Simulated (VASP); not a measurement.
# C: forces in the RPA

C, P-1 (no. 2), 2 atoms in the cell. PBE, RPA forces; PAW potentials C_GW (PBE set).

## Input

INCAR.step1:
```
SYSTEM = C
ALGO = Normal
EDIFF = 1E-8
ENCUT = 600
GGA = PE
ISMEAR = 0
LASPH = .True.
LCHARG = .False.
LREAL = .False.
LWAVE = .True.
PREC = Accurate
SIGMA = 0.05
```

INCAR.step2:
```
SYSTEM = C
ALGO = RPAR
EDIFF = 1E-8
ENCUT = 600
GGA = PE
ISIF = 0
ISMEAR = 0
LASPH = .True.
LCHARG = .False.
LFOCKSTD = .True.
LOPTICS = .True.
LREAL = .False.
LRPAFORCE = .True.
LWAVE = .False.
MAXMEM = 3500
NOMEGA = 14
PREC = Accurate
PRECFOCK = Normal
SIGMA = 0.05
```

KPOINTS:
```
Automatic mesh
0
Gamma
  3 3 3
  0 0 0
```

POSCAR:
```
C
1.0
    0.0000000000      1.7833700000      1.7833700000
    1.7833700000      0.0000000000      1.7833700000
    1.7833700000      1.7833700000      0.0000000000
C
2
Direct
    0.7477950000      0.7600130000      0.7330050000
    0.5064020000      0.5148400000      0.4830350000
```

Commands (each step's output is kept before the next begins):
```
cat potpaw_PBE.64/C_GW/POTCAR > POTCAR
cp INCAR.step1 INCAR
mpirun -np 8 vasp_std > vasp.out
cp INCAR.step2 INCAR
mpirun -np 8 vasp_std > vasp.out
```

## Result

- RPA forces (eV/Å): 
```
     0.439       0.725       1.103
    -0.439      -0.725      -1.103
```
- PBE forces (eV/Å): 
```
     0.412       0.679       1.032
    -0.412      -0.679      -1.032
```

VASP 6.6.1 took 107 s on 8 cores (Intel Xeon 6975P-C (Granite Rapids)), a shared host.
